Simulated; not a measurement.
The calculation used an electronic-structure code, DFT PBE, scalar-relativistic, plane waves, PAW. All cells share a 420 eV cutoff and Γ-centred k meshes spaced at most about 0.3 Å⁻¹ (about 0.25 or finer for metals, 2π included). No spin polarisation.

All energies are static (0 K, no zero-point motion).

Compare these two cells of ScSiTe3, each relaxed at this level.

A.

```
Sc Si Te
1.0
     5.09234    0.00000    0.00000
     0.00000    5.09234    0.00000
     0.00000    0.00000    7.03822
Sc Si Te
1 1 3
Direct
  0.50000 0.50000 0.86738
  0.00000 0.00000 0.95897
  0.50000 0.00000 0.08628
  0.00000 0.50000 0.08628
  0.00000 0.00000 0.60930
```

B.

```
Sc Si Te
1.0
     3.83026    2.21140    2.90318
    -3.83026    2.21140    2.90318
     0.00000   -4.42281    2.90318
Sc Si Te
1 1 3
Direct
  0.22909 0.22909 0.22909
  0.55198 0.55198 0.55198
  0.83813 0.30142 0.83813
  0.83813 0.83813 0.30142
  0.30142 0.83813 0.83813
```

Problem. Which form is favoured at zero pressure, and by what margin per atom?

Solution. A is lower, by 152 meV/atom. A has space group P4mm (No. 99), 36.5 Å³/atom and no gap on its mesh; B has space group R3m (No. 160), 29.5 Å³/atom and no gap. The shortest distance is 2.46 Å (Si–Te) in A and 2.55 Å (Si–Te) in B. In A, Sc has 4 Te at 2.98 Å; Si has 1 Te at 2.46 Å and 4 Te at 2.70 Å; around Te on a site of symmetry 2mm lie 2 Si at 2.70 Å and 2 Sc at 2.98 Å; 1 more site not described. In B, around Sc lie 1 Si at 2.81 Å and 3 Te at 2.91 Å; Si has 3 Te at 2.55 Å and 1 Sc at 2.81 Å; Te is surrounded by 1 Si at 2.55 Å and 1 Sc at 2.91 Å. Both come from invented guesses.

Weakly bound directions are ill-defined at this level, which has no dispersion term (P4mm), and this can change margins and order among such cells. Spin–orbit coupling, which can matter for Te, is left out. Cells relaxed within their symmetry can be saddle points.
